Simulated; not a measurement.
# Si started at a second open point in β-Si3N4, 43 atoms, charge +3

Computed with DFT, PBEsol, PAW, plane waves.

Command:

```sh
dft run in.yaml --threads 7 --pin off --max-ram 26600MiB --runs-dir r --events-out ev --progress --plain
```

The input less its lattice and atoms (starting moments on atoms near the defect: 1 μB in all):

```yaml
crystal:
  symmetry: { detect: false }
kpoints:
  mp_grid: { grid: [1, 1, 1], shift: [0.25, 0.25, 0.25] }
hamiltonian:
  xc: pbesol
total_charge: 3
magnetization:
  spin_polarized: true
scf:
  occupations: { method: fermi_dirac, width: 0.01 }
relax:
  f_tol: 0.03
  max_steps: 80
  escape_saddle: false
  adjacent_minimum: "off"
output:
  forces: true
  eigenvalues: true
  populations: true
  charged_corrections: { epsilon: 8 }
```

Start:

```xyz
43
Lattice="7.6247 0.0000 0.0000 -3.8124 6.6032 0.0000 0.0000 0.0000 8.7313" Properties=species:S:1:pos:R:3 pbc="T T T"
Si   -1.5985    5.0675    0.7182
Si   -1.6391    5.0794    3.6114
Si   -1.5966    5.0767    6.5591
Si    0.2160    2.6903    0.7323
Si    0.2082    2.6737    3.6156
Si    0.1834    2.6713    6.5794
Si    1.3968    5.4449    0.7318
Si    1.3421    5.4848    3.5876
Si    1.3911    5.4433    6.5371
Si    5.3907    1.5386    2.1644
Si    5.3953    1.5503    5.1136
Si    5.3833    1.5327    7.9969
Si    3.5801    3.9405    2.1985
Si    3.5734    3.9148    5.0992
Si    3.6054    3.9184    7.9892
Si    2.4189    1.1327    2.1924
Si    2.4396    1.1433    5.0894
Si    2.4164    1.1387    8.0087
Si    4.8729    3.2215    3.6545
N    -0.0065    4.4083    0.6766
N     0.0202    4.3882    3.6627
N     0.0035    4.4418    6.5732
N     3.8458    2.2326    2.1718
N     3.7931    2.1857    5.1158
N     3.8306    2.2178    7.9504
N     2.3860    0.1853    0.7512
N     2.4226    0.1854    3.6533
N     2.3704    0.2013    6.5696
N     6.2543    1.9978    0.6994
N     6.2751    2.0013    3.6322
N     6.2637    2.0095    6.5321
N     2.7791    4.4328    0.7477
N     2.7420    4.3894    3.6161
N     2.7982    4.3852    6.5591
N     1.4168    6.3813    2.1515
N     1.4116    6.3905    5.0814
N     1.4286    6.4413    8.0119
N    -2.4253    4.5904    2.2357
N    -2.4635    4.6516    5.0981
N    -2.4500    4.6314    7.9761
N     1.0376    2.1818    2.1843
N     1.0323    2.1909    5.1307
N     1.0593    2.1602    8.0034
```

Steps:

```tsv
step	energy less the first (eV)	largest force component (eV/Å)
start	0.000	6.106
1	-3.571	2.995
2	-5.257	1.332
3	-5.415	0.640
4	-5.439	0.603
5	-5.558	0.336
6	-5.569	0.043
7	-5.570	0.010
```

A structure on the way, about -5.26 eV from the start:

```
Si N
1.0
     7.62472    0.00000    0.00000
    -3.81236    6.60320    0.00000
     0.00000    0.00000    8.73130
Si N
19 24
Direct
  0.17624 0.76973 0.08047
  0.18165 0.78671 0.41597
  0.17640 0.77013 0.75266
  0.23793 0.40574 0.08089
  0.24307 0.41188 0.41660
  0.23704 0.40496 0.75288
  0.58443 0.82322 0.07798
  0.57630 0.82683 0.41575
  0.58355 0.82284 0.75519
  0.82434 0.20884 0.23363
  0.82530 0.20802 0.59920
  0.82811 0.23118 0.91659
  0.76022 0.61431 0.24603
  0.76133 0.61597 0.58722
  0.76807 0.59470 0.91627
  0.41035 0.17754 0.24930
  0.41256 0.17864 0.58382
  0.41174 0.17428 0.91648
  0.85732 0.45788 0.41664
  0.32739 0.66268 0.08198
  0.32063 0.66597 0.41736
  0.32742 0.66289 0.75126
  0.68280 0.34005 0.25939
  0.68217 0.33974 0.57261
  0.67316 0.33579 0.91632
  0.33856 0.03224 0.08562
  0.34515 0.04157 0.41688
  0.33983 0.03279 0.74811
  0.97646 0.29337 0.07912
  0.96769 0.29658 0.41650
  0.97673 0.29339 0.75358
  0.69335 0.67216 0.07851
  0.68083 0.67089 0.41599
  0.69331 0.67160 0.75517
  0.65981 0.95979 0.24699
  0.65995 0.95937 0.58562
  0.66392 0.97333 0.91662
  0.02615 0.70102 0.25425
  0.02672 0.70298 0.58065
  0.02900 0.70589 0.91626
  0.30623 0.33320 0.25033
  0.30633 0.33294 0.58359
  0.31111 0.33282 0.91674
```

End:

```
Si N
1.0
     7.62472    0.00000    0.00000
    -3.81236    6.60320    0.00000
     0.00000    0.00000    8.73130
Si N
19 24
Direct
  0.17762 0.77565 0.07960
  0.17572 0.78476 0.41661
  0.17757 0.77570 0.75357
  0.23900 0.40655 0.08084
  0.24128 0.41042 0.41664
  0.23894 0.40656 0.75236
  0.58003 0.81996 0.07735
  0.57369 0.81891 0.41661
  0.57993 0.81996 0.75588
  0.82681 0.20102 0.23154
  0.82680 0.20105 0.60153
  0.82766 0.22995 0.91656
  0.77396 0.62622 0.24234
  0.77392 0.62631 0.59083
  0.77043 0.59607 0.91656
  0.40854 0.17595 0.24838
  0.40858 0.17597 0.58475
  0.41687 0.17983 0.91653
  0.83129 0.43015 0.41659
  0.32388 0.66217 0.08342
  0.31578 0.66275 0.41660
  0.32379 0.66218 0.74969
  0.68377 0.33927 0.25147
  0.68370 0.33931 0.58165
  0.67706 0.33870 0.91653
  0.34454 0.03655 0.08303
  0.34905 0.04036 0.41657
  0.34462 0.03650 0.75010
  0.97672 0.28898 0.07883
  0.95961 0.29092 0.41665
  0.97658 0.28902 0.75432
  0.69051 0.66954 0.07739
  0.68677 0.66807 0.41663
  0.69038 0.66948 0.75585
  0.65783 0.95553 0.24822
  0.65780 0.95557 0.58499
  0.66074 0.97047 0.91661
  0.03364 0.72548 0.24721
  0.03359 0.72555 0.58592
  0.03090 0.71066 0.91656
  0.30404 0.33144 0.25097
  0.30417 0.33155 0.58220
  0.31251 0.33542 0.91654
```

The run converged.

Time: 39 s of wall time on 7 threads of a Neoverse-V2 processor, on a host shared with other runs; peak host memory 1.1 GiB.

How much energy did the relaxation gain, and which atom moved most?

5.57 eV in 7 steps, from a start with small random displacements (neighbours that lie too close to an added atom are first pushed off); atom 19 (Si) moved 0.42 Å, the median atom 0.10 Å (drift of the whole cell removed).

The moment started at 1 μB and ended at 1.0 μB; no other spin state is shown. The one k point has no symmetry partners, which can distort the end along one axis.
